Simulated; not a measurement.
Theory: DFT PBE, scalar-relativistic, plane waves, PAW. Cutoff 420 eV, Γ-centred meshes of about 0.25 Å⁻¹ or finer for metals and 0.3 Å⁻¹ for insulators (2π included), Gaussian smearing. No spin polarisation.

These relaxed cells of Os3Au all derive from the fcc lattice, more or less distorted, and differ in how Os and Au are arranged on its sites.

Cell 1.

Space group Pmmm (No. 47). a = 2.768 Å, b = 3.896 Å, c = 5.615 Å, α = 90.00°, β = 90.00°, γ = 90.00°
| atom | site | symmetry | x | y | z |
| --- | --- | --- | --- | --- | --- |
| Os | 1c | mmm | 0.0000 | 0.0000 | 0.5000 |
| Os | 2t | mm2 | 0.5000 | 0.5000 | 0.7288 |
| Au | 1a | mmm | 0.0000 | 0.0000 | 0.0000 |

Cell 2.

Space group Pm-3m (No. 221). a = 3.915 Å, b = 3.915 Å, c = 3.915 Å, α = 90.00°, β = 90.00°, γ = 90.00°
```csv
atom,site,symmetry,x,y,z
Os,3c,4/mm.m,0.5000,0.0000,0.5000
Au,1a,m-3m,0.0000,0.0000,0.0000
```

Cell 3.

Space group P4/mmm (No. 123). a = 2.761 Å, b = 2.761 Å, c = 7.940 Å, α = 90.00°, β = 90.00°, γ = 90.00°
| atom | site | symmetry | x | y | z |
| --- | --- | --- | --- | --- | --- |
| Os | 2h | 4mm | 0.5000 | 0.5000 | 0.2334 |
| Os | 1a | 4/mmm | 0.0000 | 0.0000 | 0.0000 |
| Au | 1b | 4/mmm | 0.0000 | 0.0000 | 0.5000 |

Task: Rank the orderings by energy per atom.

Result: Cell 3 (P4/mmm) is lowest; cell 1 (Pmmm) lies 64 meV/atom higher and cell 2 (Pm-3m) lies 286 meV/atom higher. Cell 3, 15.1 Å³/atom, no gap on its mesh: Os on a site of symmetry 4mm is surrounded by 8 Os at 2.69–2.76 Å and 4 Au at 2.88 Å; Os on a site of symmetry 4/mmm is surrounded by 12 Os at 2.69–2.76 Å; Au is surrounded by 4 Au at 2.76 Å and 8 Os at 2.88 Å. Cell 1, 15.1 Å³/atom, no gap on its mesh: Os on a site of symmetry mmm has 10 Os at 2.71–2.77 Å and 2 Au at 2.81 Å; Os on a site of symmetry mm2 is surrounded by 7 Os at 2.57–2.77 Å, 4 Au at 2.83 Å and 1 Os at 3.05 Å; around Au lie 2 Au at 2.77 Å and 10 Os at 2.81–2.83 Å. Cell 2, 15.0 Å³/atom, no gap on its mesh: Os has 4 Au at 2.77 Å and 8 Os at 2.77 Å; Au is surrounded by 12 Os at 2.77 Å.

These runs have no spin–orbit coupling, which can matter for Au and Os. A magnetic state wasn't ruled out in cells without spin, among them Pm-3m. Trial moments fell under 0.15 μB along the way in Pmmm; another start might hold them. With atoms moved at random, cell 3 came back. Cell 1 and cell 2 had no clear such test and can be saddle points. Other orderings may lie lower. Some types were kept out of the candidates beforehand, so the set may lack a known form.

Wall-clock times, where recorded: PBE single point (2 runs, 4 atoms), 5.7 to 16 s each on one thread; PBE cell relaxation (3 runs, 4 atoms), 29 s to 1.8 min each on one thread; PBE phonon run, 30 min on 3 threads. They ran on Arm Neoverse V2. Launch command of the longest: `dft run input.yaml --threads 3 --pin off --max-ram 7680MiB --backend cpu --events-out ev --progress --plain --runs-dir out`. Each time covers all that its run computed. The hosts were shared, and the program was a development build.
